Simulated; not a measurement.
Level of theory: DFT PBE, scalar-relativistic, plane waves, PAW. Settings: cutoff 420 eV, Γ-centred meshes spaced at most about 0.3 Å⁻¹, and about 0.25 Å⁻¹ or finer for metals (2π included), Gaussian smearing. Collinear spin in cells that started with moments and kept them past the coarse steps, no spin elsewhere.

These are static total energies at zero pressure. All come from trial cells, and lower structures may exist.

Question: These unrelaxed guesses for ZrHF3 are each relaxed within their symmetry. Order them by the energy at which they end, lowest first.
1.

```cif
data_structure
_symmetry_space_group_name_H-M 'Pm-3m'
_symmetry_Int_Tables_number 221
_cell_length_a 3.6695
_cell_length_b 3.6695
_cell_length_c 3.6695
_cell_angle_alpha 90.000
_cell_angle_beta 90.000
_cell_angle_gamma 90.000
_cell_volume 49.41
loop_
_atom_site_label
_atom_site_type_symbol
_atom_site_symmetry_multiplicity
_atom_site_Wyckoff_symbol
_atom_site_fract_x
_atom_site_fract_y
_atom_site_fract_z
_atom_site_occupancy
Zr1 Zr 1 b 0.50000 0.50000 0.50000 1
H1 H 1 a 0.00000 0.00000 0.00000 1
F1 F 3 c 0.50000 0.50000 0.00000 1
```

2.

```cif
data_structure
_symmetry_space_group_name_H-M 'R3m:H'
_symmetry_Int_Tables_number 160
_cell_length_a 5.2607
_cell_length_b 5.2607
_cell_length_c 6.7593
_cell_angle_alpha 90.000
_cell_angle_beta 90.000
_cell_angle_gamma 120.000
_cell_volume 162.00
loop_
_atom_site_label
_atom_site_type_symbol
_atom_site_symmetry_multiplicity
_atom_site_Wyckoff_symbol
_atom_site_fract_x
_atom_site_fract_y
_atom_site_fract_z
_atom_site_occupancy
Zr1 Zr 3 a 0.33333 0.66667 0.13187 1
H1 H 3 a 0.00000 0.00000 0.00000 1
F1 F 9 b 0.45703 0.54297 0.06457 1
```

3.

```cif
data_structure
_symmetry_space_group_name_H-M 'P4mm'
_symmetry_Int_Tables_number 99
_cell_length_a 3.5635
_cell_length_b 3.5635
_cell_length_c 4.3796
_cell_angle_alpha 90.000
_cell_angle_beta 90.000
_cell_angle_gamma 90.000
_cell_volume 55.62
loop_
_atom_site_label
_atom_site_type_symbol
_atom_site_symmetry_multiplicity
_atom_site_Wyckoff_symbol
_atom_site_fract_x
_atom_site_fract_y
_atom_site_fract_z
_atom_site_occupancy
Zr1 Zr 1 a 0.00000 0.00000 0.00000 1
H1 H 1 b 0.50000 0.50000 0.57080 1
F1 F 2 c 0.50000 0.00000 0.88060 1
F2 F 1 a 0.00000 0.00000 0.35800 1
```

Answer: 2 (ends in R3m, 0 meV/atom), 3 (ends in P4mm, 200 meV/atom), 1 (ends in Pm-3m, cubic perovskite type, 0.43 eV/atom).

Weakly bound directions are ill-defined at this level, which has no dispersion term (P4mm), and this can change margins and order among such cells. With hydrogen, zero-point motion can shift such differences by 10 meV/atom or more. Another magnetic order may lie lower. With atoms moved at random, R3m came back. Other cells relaxed within their symmetry can be saddle points. Some structure types and database cells were kept out of the candidates from the start, so a known form may be missing.

Cost: 3 of the runs behind this (PBE cell relaxation; inputs of 5 atoms) took 1.8 to 4.1 min of wall time each, on one thread of Intel Xeon at 2.5 GHz (Skylake/Cascade Lake). Launch command: `dft run input.yaml --threads 1 --pin off --max-ram 2560MiB --backend cpu --events-out ev --progress --plain --runs-dir out`. The hosts were shared with other jobs. The program was a development build.
